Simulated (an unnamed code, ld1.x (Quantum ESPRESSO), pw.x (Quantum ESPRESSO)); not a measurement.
**Equation-of-state test of one TM potential (K (Z = 19))**

| Item | Value |
| --- | --- |
| Element | potassium (K) |
| Generator | ld1.x (Quantum ESPRESSO) 7.5 |
| Type | norm-conserving Troullier–Martins (Kleinman–Bylander form) |
| Functional | PBEsol |
| Relativity | scalar-relativistic |
| Frozen core | [Ar] |
| Valence charge | 1 |
| Reference configuration | 3d0 4s0 4p1 |
| Partial waves | 4p (bound): rc 3.70 bohr; 3d (bound, empty): rc 4.20 bohr; 4f channel at 0.35 Ry: rc 4.25 bohr; 4s (bound, empty): rc 4.05 bohr |
| Local potential | the s channel |
| Core correction | none |

Crystal test: diamond K in pw.x 7.5, no spin, 8³ k-points, Fermi–Dirac smearing 0.01 Ry, cutoffs 35/140 Ry. The reference is all-electron LAPW (unnamed code) with the same functional, mesh and smearing; V0 and B0 come from Birch–Murnaghan fits to the pressures at five volumes. Errors are pseudo minus all-electron; Δ is the rms difference of the E(V) curves that follow from these fits, minima aligned, over ±6 % about the mean V0. Mesh and smearing are coarse, so the numbers serve the comparison and aren't converged zero-temperature values; the lattice is a test structure that the element need not adopt.

```csv
V (Å³/atom),P all-electron (GPa),P pseudo (GPa)
100.295,0.07,-0.14
102.935,0.03,-0.16
105.574,-0.00,-0.19
108.213,-0.03,-0.21
110.853,-0.06,-0.23
```

All-electron: a0 = 9.444 Å (V0 = 105.30 Å³/atom), B0 = 1.3 GPa.

Pseudopotential: mean pressure error (GPa): -0.18. The pressure does not cross zero within the volumes sampled, so no fit is given. The largest radius (4.25 bohr) exceeds half the bond length (3.87 bohr), so the spheres overlap, which is one possible source of error among others. This is a poor potential for the solid.

Problem. At the middle volume, how do free energy and pressure move when the wave cutoff is lowered (ecutrho kept at four times it)?

Solution.

| cutoff (Ry) | shift of F (meV/atom) | shift of P (GPa) |
| --- | --- | --- |
| 16 | +0.4 | -0.00 |
| 21 | +0.1 | +0.00 |
| 28 | +0.0 | +0.00 |

The run at the middle volume (29 k-points, 13 iterations) took about 31 s on one core of a shared host (Neoverse-V1, 32 threads, 247 GiB, load 11).
